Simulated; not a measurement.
TcS2:

```
CELL_PARAMETERS angstrom
3.14170 -1.92592 0.00000
3.14170 1.92592 0.00000
-0.00309 0.00000 4.43045
ATOMIC_POSITIONS crystal
Tc 0.00000 0.00000 0.00000
S 0.68790 0.68790 0.28890
S 0.31210 0.31210 0.71110
```

The cell comes from a database or a generator and needn't be the stable form of this composition.

Base run:

| Quantity | Value |
| --- | --- |
| Program | unnamed code |
| Functional | PBE |
| Potentials or basis | built-in PAW earlier set |
| Cutoff | 500 eV |
| Density cutoff | 2000 eV |
| k mesh | 6 × 6 × 4 |
| Occupations | gaussian, width 0.05 eV |
| Spin | no spin polarisation |
| Hubbard terms | Tc d U = 8 eV |

Its results: band gap on the k mesh none (metal or under the smearing width); pressure 3.3 GPa; largest force 1.298 eV/Å.

Q: The run is repeated on the same cell with these changes: spin from no spin polarisation to collinear spin, ferromagnetic start; hubbard terms from Tc d U = 8 eV to Tc d U = 6 eV. What comes out?

A: Band gap on the k mesh none (metal or under the smearing width); pressure 10.7 GPa; net moment 3.01 μB per cell; site moments Tc +2.65; S -0.20 μB; largest force 1.432 eV/Å.

Several settings changed at once, so the effect can't be laid on one alone.

Caveats: forces of over 1 eV/Å show positions far from the minimum, so gaps and moduli don't describe the material at rest; U without spin polarisation on a metal has little footing (some runs); the magnetic or orbital state may not be the lowest (some runs).

Not every run made on this cell is shown here.

Cost: of two timed runs behind this (PBE+U single point; inputs of 3 atoms), the shorter took 5.3 s of wall time and the longer 7.3 s, on 2 threads of Arm Neoverse V1. Launch command: `dft run input.yaml --threads 2 --pin off --max-ram 5632MiB --backend cpu --events-out ev --progress --plain --runs-dir out`. The hosts were shared, and the program was a development build.
